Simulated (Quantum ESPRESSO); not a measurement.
# TePt (P-6m2) in Quantum ESPRESSO: single point with PBE+U

Aim: the single point of TePt with PBE+U.

All numbers are computed with Quantum ESPRESSO 7.5; they aren't measurements. Logs are shortened: lines on timing, memory, paths and dates and some standing lists are left out, and cuts for length are marked.

**1. Starting point**

It takes space group P-6m2 (No. 187, hexagonal). The conventional cell has a = 3.955 Å, b = 3.955 Å, c = 3.860 Å, α = 90.00°, β = 90.00°, γ = 120.00°. Pt (site symmetry -6m2) has 6 Te at 2.99 Å as nearest neighbours. Te (site symmetry -6m2) has 6 Pt at 2.99 Å as nearest neighbours.

Measurements of this composition are mostly on another form, of space group No. 166.

**2. Single point, PBE+U, collinear spin, ferromagnetic start**

Input file pw.in:

```
&CONTROL
  calculation = 'scf'
  prefix = 'pwscf'
  outdir = './tmp'
  pseudo_dir = './pseudo'
  tprnfor = .true.
  disk_io = 'nowf'
/
&SYSTEM
  ibrav = 0
  nat = 2
  ntyp = 2
  ecutwfc = 41
  ecutrho = 248
  nbnd = 17
  occupations = 'smearing'
  smearing = 'gaussian'
  degauss = 0.00367493
  nspin = 2
  starting_magnetization(1) = 0.2
  starting_magnetization(2) = 0
  nosym = .true.
/
&ELECTRONS
  conv_thr = 5d-07
  electron_maxstep = 100
  mixing_beta = 0.3
  mixing_ndim = 12
  startingpot = 'file'
/
ATOMIC_SPECIES
Pt   195.0840 Pt.GGA_PBE-JTH.UPF
Te   127.6000 Te.GGA_PBE-JTH.UPF
CELL_PARAMETERS angstrom
   3.9548758500    0.0000000000    0.0000000000
  -1.9774379300    3.4250229600    0.0000000000
   0.0000000000    0.0000000000    3.8597628900
ATOMIC_POSITIONS crystal
Pt     0.0000000000    0.0000000000    0.0000000000
Te     0.6666666667    0.3333333333    0.5000000000
K_POINTS automatic
5 5 4 0 0 0
HUBBARD {ortho-atomic}
U Pt-5d 7.0
```

Input file start.in:

```
&CONTROL
  calculation = 'scf'
  prefix = 'pwscf'
  outdir = './tmp'
  pseudo_dir = './pseudo'
  disk_io = 'nowf'
/
&SYSTEM
  ibrav = 0
  nat = 2
  ntyp = 2
  ecutwfc = 41
  ecutrho = 248
  nbnd = 17
  occupations = 'smearing'
  smearing = 'gaussian'
  degauss = 0.00367493
  nspin = 2
  starting_magnetization(1) = 0.2
  starting_magnetization(2) = 0
  nosym = .true.
/
&ELECTRONS
  conv_thr = 5d-07
  electron_maxstep = 1
  mixing_beta = 0.3
  mixing_ndim = 12
  scf_must_converge = .false.
/
ATOMIC_SPECIES
Pt   195.0840 Pt.GGA_PBE-JTH.UPF
Te   127.6000 Te.GGA_PBE-JTH.UPF
CELL_PARAMETERS angstrom
   3.9548758500    0.0000000000    0.0000000000
  -1.9774379300    3.4250229600    0.0000000000
   0.0000000000    0.0000000000    3.8597628900
ATOMIC_POSITIONS crystal
Pt     0.0000000000    0.0000000000    0.0000000000
Te     0.6666666667    0.3333333333    0.5000000000
K_POINTS automatic
5 5 4 0 0 0
HUBBARD {ortho-atomic}
U Pt-5d 7.0
```

Input file occup.txt:

```
 1.0000  0.0000  0.0000  0.0000  0.0000
 0.0000  1.0000  0.0000  0.0000  0.0000
 0.0000  0.0000  1.0000  0.0000  0.0000
 0.0000  0.0000  0.0000  1.0000  0.0000
 0.0000  0.0000  0.0000  0.0000  1.0000
 0.2514  0.1894  0.3486  0.0231  0.1739
 0.1894  0.7585  0.1343 -0.2633 -0.2449
 0.3486  0.1343  0.5820  0.2850  0.1498
 0.0231 -0.2633  0.2850  0.6570 -0.2725
 0.1739 -0.2449  0.1498 -0.2725  0.7511
 0.0000  0.0000  0.0000  0.0000  0.0000
 0.0000  0.0000  0.0000  0.0000  0.0000
 0.0000  0.0000  0.0000  0.0000  0.0000
 0.0000  0.0000  0.0000  0.0000  0.0000
 0.0000  0.0000  0.0000  0.0000  0.0000
 0.0000  0.0000  0.0000  0.0000  0.0000
 0.0000  0.0000  0.0000  0.0000  0.0000
 0.0000  0.0000  0.0000  0.0000  0.0000
 0.0000  0.0000  0.0000  0.0000  0.0000
 0.0000  0.0000  0.0000  0.0000  0.0000
```

Potentials or basis: JTH 2.0 PBE.

Run with:

```sh
> OMP_NUM_THREADS=1 pw.x -in start.in > start.out
> cp occup.txt tmp/pwscf.save/occup.txt
> OMP_NUM_THREADS=1 pw.x -in pw.in > pw.out
```

start.out:

```text
This program is part of the open-source Quantum ESPRESSO suite
     for quantum simulation of materials; please cite
         "P. Giannozzi et al., J. Phys.:Condens. Matter 21 395502 (2009);
         "P. Giannozzi et al., J. Phys.:Condens. Matter 29 465901 (2017);
         "P. Giannozzi et al., J. Chem. Phys. 152 154105 (2020);
     in publications or presentations arising from this work. More details at

     file Pt.GGA_PBE-JTH.UPF: wavefunction(s)  6S 0S 6P 0P 5D 0D renormalized
     file Te.GGA_PBE-JTH.UPF: wavefunction(s)  0S 0P renormalized

     G-vector sticks info
     --------------------
     sticks:   dense  smooth     PW     G-vecs:    dense   smooth      PW
     Sum         955     637    199                23275    12449    2183

     Using Slab Decomposition

     bravais-lattice index     =            0
     lattice parameter (alat)  =       7.4736  a.u.
     unit-cell volume          =     352.8203 (a.u.)^3
     number of atoms/cell      =            2
     number of atomic types    =            2
     number of electrons       =        16.00
     number of Kohn-Sham states=           17
     kinetic-energy cutoff     =      41.0000  Ry
     charge density cutoff     =     248.0000  Ry
     scf convergence threshold =      5.0E-07
     mixing beta               =       0.3000
     number of iterations used =           12  plain     mixing
     Exchange-correlation= SLA PW PBX PBC
                           (   1   4   3   4   0   0   0)
     Hubbard projectors: ortho-atomic
     Hubbard parameters of DFT+U (Dudarev formulation) in eV:
     U(Pt-5d) =  7.0000

     Internal variables: lda_plus_u =T, lda_plus_u_kind = 0

     Internal variables: orbital_resolved =F, hub_pot_fix =F, apply_U = F

     celldm(1)=   7.473632  celldm(2)=   0.000000  celldm(3)=   0.000000
     celldm(4)=   0.000000  celldm(5)=   0.000000  celldm(6)=   0.000000

     crystal axes: (cart. coord. in units of alat)
               a(1) = (   1.000000   0.000000   0.000000 )
               a(2) = (  -0.500000   0.866025   0.000000 )
               a(3) = (   0.000000   0.000000   0.975950 )

     reciprocal axes: (cart. coord. in units 2 pi/alat)
               b(1) = (  1.000000  0.577350 -0.000000 )
               b(2) = (  0.000000  1.154701  0.000000 )
               b(3) = (  0.000000 -0.000000  1.024642 )

     PseudoPot. # 1 for Pt read from file:
     Pt.GGA_PBE-JTH.UPF
     Pseudo is Projector augmented-wave + core cor, Zval = 10.0
     Generated using ATOMPAW code
     Shape of augmentation charge: SINC**2
     Using radial grid of 1126 points,  6 beta functions with:
                l(1) =   0
                l(2) =   0
                l(3) =   1
                l(4) =   1
                l(5) =   2
                l(6) =   2
     Q(r) pseudized with 0 coefficients

     PseudoPot. # 2 for Te read from file:
     Te.GGA_PBE-JTH.UPF
     Pseudo is Projector augmented-wave + core cor, Zval =  6.0
     Generated using ATOMPAW code
     Shape of augmentation charge: SINC**2
     Using radial grid of 1093 points,  4 beta functions with:
                l(1) =   0
                l(2) =   0
                l(3) =   1
                l(4) =   1
     Q(r) pseudized with 0 coefficients

     atomic species   valence    mass     pseudopotential
     Pt               10.00   195.08400     Pt( 1.00)
     Te                6.00   127.60000     Te( 1.00)

     Starting magnetic structure
     atomic species   magnetization
     Pt              0.200
     Te              0.000

     No symmetry found

   Cartesian axes

     site n.     atom                  positions (alat units)
         1        Pt     tau(   1) = (   0.0000000   0.0000000   0.0000000  )
         2        Te     tau(   2) = (   0.5000000   0.2886751   0.4879752  )

     number of k points=    51  Gaussian smearing, width (Ry)=  0.0037
                       cart. coord. in units 2pi/alat
        k(    1) = (   0.0000000   0.0000000   0.0000000), wk =   0.0100000
        k(    2) = (   0.0000000   0.0000000   0.2561605), wk =   0.0200000
        k(    3) = (   0.0000000   0.0000000  -0.5123211), wk =   0.0100000
        k(    4) = (   0.0000000   0.2309401   0.0000000), wk =   0.0200000
        k(    5) = (   0.0000000   0.2309401   0.2561605), wk =   0.0200000
        k(    6) = (   0.0000000   0.2309401  -0.5123211), wk =   0.0200000
[... 43 lines left out ...]
        k(   50) = (   0.4000000   0.0000000  -0.5123211), wk =   0.0200000
        k(   51) = (   0.4000000   0.0000000  -0.2561605), wk =   0.0200000

     Dense  grid:    23275 G-vectors     FFT dimensions: (  40,  40,  40)

     Smooth grid:    12449 G-vectors     FFT dimensions: (  32,  32,  30)

     Generating pointlists ...
     new r_m :   0.3118 (alat units)  2.3305 (a.u.) for type    1
     new r_m :   0.3118 (alat units)  2.3305 (a.u.) for type    2

     The initial density is read from file :

     negative rho (up, down):  1.788E-03 1.537E-03

     STARTING HUBBARD OCCUPATIONS:

     =================== HUBBARD OCCUPATIONS ===================
     ------------------------ ATOM    1 ------------------------
     Tr[ns(  1)] (up, down, total) =   5.00000  3.00000  8.00000
     Atomic magnetic moment for atom   1 =   2.00000
     SPIN  1
     eigenvalues:
       1.000  1.000  1.000  1.000  1.000
     eigenvectors (columns):
       1.000  0.000  0.000  0.000  0.000
       0.000  1.000  0.000  0.000  0.000
       0.000  0.000  1.000  0.000  0.000
       0.000  0.000  0.000  1.000  0.000
       0.000  0.000  0.000  0.000  1.000
     occupation matrix ns (before diag.):
       1.000  0.000  0.000  0.000  0.000
       0.000  1.000  0.000  0.000  0.000
       0.000  0.000  1.000  0.000  0.000
       0.000  0.000  0.000  1.000  0.000
       0.000  0.000  0.000  0.000  1.000
     SPIN  2
     eigenvalues:
       0.000  0.000  1.000  1.000  1.000
     eigenvectors (columns):
       0.558  0.662 -0.396 -0.031 -0.306
      -0.478  0.116  0.183 -0.099 -0.846
       0.127 -0.634 -0.652 -0.293 -0.266
      -0.465  0.357 -0.263 -0.690  0.335
      -0.479  0.140 -0.561  0.654  0.092
     occupation matrix ns (before diag.):
       0.251  0.189  0.349  0.023  0.174
       0.189  0.758  0.134 -0.263 -0.245
       0.349  0.134  0.582  0.285  0.150
       0.023 -0.263  0.285  0.657 -0.273
       0.174 -0.245  0.150 -0.273  0.751

     Number of occupied Hubbard levels =    8.0000

     Atomic wfc used for Hubbard projectors are orthogonalized

     Starting wfcs are   26 randomized atomic wfcs

     Self-consistent Calculation

     iteration #  1     ecut=    41.00 Ry     beta= 0.30
     Davidson diagonalization with overlap
     c_bands:  2 eigenvalues not converged
     c_bands:  4 eigenvalues not converged
     c_bands:  1 eigenvalues not converged
     c_bands:  2 eigenvalues not converged
     c_bands:  1 eigenvalues not converged
     c_bands:  1 eigenvalues not converged
[... 64 lines left out ...]
     c_bands:  1 eigenvalues not converged
     c_bands:  1 eigenvalues not converged
     ethr =  1.00E-05,  avg # of iterations = 19.3

     =================== HUBBARD OCCUPATIONS ===================
     ------------------------ ATOM    1 ------------------------
     Tr[ns(  1)] (up, down, total) =   4.66993  2.89540  7.56533
     Atomic magnetic moment for atom   1 =   1.77453
     SPIN  1
     eigenvalues:
       0.923  0.923  0.940  0.942  0.942
     eigenvectors (columns):
      -0.002 -0.010  0.986 -0.038  0.165
       0.453  0.891  0.010 -0.011 -0.004
      -0.891  0.453  0.005  0.001 -0.016
       0.001 -0.014  0.050 -0.867 -0.496
       0.014 -0.007  0.161  0.497 -0.852
     occupation matrix ns (before diag.):
       0.940  0.000  0.000 -0.000 -0.000
       0.000  0.923  0.000  0.000 -0.000
       0.000  0.000  0.923  0.000  0.000
      -0.000  0.000  0.000  0.942  0.000
      -0.000 -0.000  0.000  0.000  0.942
     SPIN  2
     eigenvalues:
       0.034  0.057  0.934  0.934  0.937
     eigenvectors (columns):
       0.831 -0.182  0.118  0.269 -0.437
      -0.326 -0.388 -0.485 -0.167 -0.693
      -0.300  0.595  0.438  0.235 -0.555
      -0.153 -0.554  0.747 -0.330 -0.062
      -0.300 -0.395  0.036  0.858  0.131
     occupation matrix ns (before diag.):
       0.284  0.183  0.320  0.026  0.162
       0.183  0.708  0.115 -0.233 -0.223
       0.320  0.115  0.543  0.248  0.125
       0.026 -0.233  0.248  0.644 -0.233
       0.162 -0.223  0.125 -0.233  0.716

     Number of occupied Hubbard levels =    7.5653

     negative rho (up, down):  2.490E-03 2.348E-03

     total energy              =   -1109.19850509 Ry
     estimated scf accuracy    <       1.35872296 Ry

     total magnetization       =     1.88 Bohr mag/cell
     absolute magnetization    =     1.89 Bohr mag/cell

     iteration #  2     ecut=    41.00 Ry     beta= 0.30
     Davidson diagonalization with overlap
     ethr =  8.49E-03,  avg # of iterations =  1.0

     negative rho (up, down):  2.323E-03 2.289E-03

     total energy              =   -1109.42754115 Ry
     estimated scf accuracy    <       0.05920520 Ry

     total magnetization       =     1.41 Bohr mag/cell
     absolute magnetization    =     1.47 Bohr mag/cell

     iteration #  3     ecut=    41.00 Ry     beta= 0.30
     Davidson diagonalization with overlap
     ethr =  3.70E-04,  avg # of iterations =  3.2

     negative rho (up, down):  2.291E-03 2.263E-03

     total energy              =   -1109.46355692 Ry
     estimated scf accuracy    <       0.10460641 Ry

     total magnetization       =     1.12 Bohr mag/cell
     absolute magnetization    =     1.15 Bohr mag/cell
[... 263 lines left out ...]
     total magnetization       =     0.04 Bohr mag/cell
     absolute magnetization    =     0.04 Bohr mag/cell

     iteration # 26     ecut=    41.00 Ry     beta= 0.30
     Davidson diagonalization with overlap
     ethr =  2.62E-08,  avg # of iterations =  2.0

     negative rho (up, down):  1.862E-03 1.803E-03

     total energy              =   -1109.61330077 Ry
     estimated scf accuracy    <       0.00000970 Ry

     total magnetization       =     0.04 Bohr mag/cell
     absolute magnetization    =     0.04 Bohr mag/cell

     iteration # 27     ecut=    41.00 Ry     beta= 0.30
     Davidson diagonalization with overlap
     ethr =  2.62E-08,  avg # of iterations =  5.0

     negative rho (up, down):  1.859E-03 1.803E-03

     Magnetic moment per site  (integrated on atomic sphere of radius R)
     atom   1 (R=0.312)  charge=  8.6401  magn=  0.0171
     atom   2 (R=0.312)  charge=  3.6033  magn=  0.0124

     End of self-consistent calculation

     =================== HUBBARD OCCUPATIONS ===================
     ------------------------ ATOM    1 ------------------------
     Tr[ns(  1)] (up, down, total) =   4.52365  4.50959  9.03324
     Atomic magnetic moment for atom   1 =   0.01406
     SPIN  1
     eigenvalues:
       0.860  0.860  0.927  0.927  0.950
     eigenvectors (columns):
       0.000  0.000  0.000  0.000 -1.000
       0.550 -0.835 -0.000  0.000 -0.000
      -0.835 -0.550 -0.000  0.000 -0.000
      -0.000 -0.000  0.822 -0.569  0.000
       0.000  0.000  0.569  0.822  0.000
     occupation matrix ns (before diag.):
       0.950  0.000  0.000 -0.000 -0.000
       0.000  0.860  0.000 -0.000  0.000
       0.000  0.000  0.860 -0.000  0.000
      -0.000 -0.000 -0.000  0.927 -0.000
      -0.000  0.000  0.000 -0.000  0.927
     SPIN  2
     eigenvalues:
       0.854  0.854  0.926  0.926  0.950
     eigenvectors (columns):
       0.000  0.000  0.000  0.000  1.000
      -0.836 -0.549  0.000 -0.000  0.000
      -0.549  0.836  0.000 -0.000  0.000
       0.000 -0.000 -0.712 -0.702  0.000
      -0.000  0.000 -0.702  0.712 -0.000
     occupation matrix ns (before diag.):
       0.950  0.000  0.000  0.000 -0.000
       0.000  0.854 -0.000  0.000 -0.000
       0.000 -0.000  0.854  0.000 -0.000
       0.000  0.000  0.000  0.926 -0.000
      -0.000 -0.000 -0.000 -0.000  0.926

     Number of occupied Hubbard levels =    9.0332

     Number of k-points >= 100: set verbosity='high' to print the bands.

     the Fermi energy is     8.0292 ev

!    total energy              =   -1109.61330555 Ry
     total all-electron energy =     -1109.613306 Ry
     estimated scf accuracy    <       0.00000032 Ry
     smearing contrib. (-TS)   =      -0.00024520 Ry
     internal energy E=F+TS    =   -1109.61306036 Ry

     The total energy is F=E-TS. E is the sum of the following terms:
     one-electron contribution =       4.95630184 Ry
     hartree contribution      =      12.10141703 Ry
     xc contribution           =     -17.19577148 Ry
     ewald contribution        =     -67.08763788 Ry
     Hubbard energy            =       0.22077207 Ry
     one-center paw contrib.   =   -1042.60814193 Ry

     total magnetization       =     0.04 Bohr mag/cell
     absolute magnetization    =     0.04 Bohr mag/cell

     convergence has been achieved in  27 iterations

     negative rho (up, down):  1.859E-03 1.803E-03

     Forces acting on atoms (cartesian axes, Ry/au):

     atom    1 type  1   force =     0.00001599    0.00000775   -0.00000928
     atom    2 type  2   force =    -0.00001599   -0.00000775    0.00000928

     Total force =     0.000028     Total SCF correction =     0.000043
     SCF correction compared to forces is large: reduce conv_thr to get better values

=------------------------------------------------------------------------------=
   JOB DONE.
=------------------------------------------------------------------------------=
```

It took 1.7 min on 1 thread of Arm Neoverse V2, shared host; peak memory 0.18 GiB.

What came out:

```
Free energy                                           : -15097.0581 eV
Band gap on the k mesh                                : none (metal or under the smearing width)
Net moment                                            : 0.04 μB per cell
Absolute moment                                       : 0.04 μB per cell
Valence electrons inside the program's atomic spheres : Pt 8.64; Te 3.60
```

Levels at points of the mesh, in eV from the Fermi level:
Spin up:
| k point | band 6 | band 7 | band 8 | band 9 | band 10 | band 11 |
| --- | --- | --- | --- | --- | --- | --- |
| (0.00, 0.00, 0.00) | -3.01 | -1.05 | 0.86 | 0.86 | 1.15 | 6.81 |
| (0.00, 0.00, -0.50) | -3.64 | -3.02 | 1.04 | 1.04 | 5.50 | 6.08 |
Spin down:
```tsv
k point	band 6	band 7	band 8	band 9	band 10	band 11
(0.00, 0.00, 0.00)	-2.95	-1.04	0.88	0.88	1.16	6.83
(0.00, 0.00, -0.50)	-3.62	-3.01	1.07	1.07	5.51	6.08
```

Eigenvalues of the final occupation matrices:
| site | spin | trace | eigenvalues |
| --- | --- | --- | --- |
| Pt 1 5d | 1 | 4.52 | 0.86 0.86 0.93 0.93 0.95 |
| Pt 1 5d | 2 | 4.51 | 0.85 0.85 0.93 0.93 0.95 |

Caveat: the k mesh is coarse (spacing up to 0.41 Å⁻¹), so the values aren't converged; the U is typed as a test and isn't derived for this compound. The state reached can hang on the start; a lower one may exist.
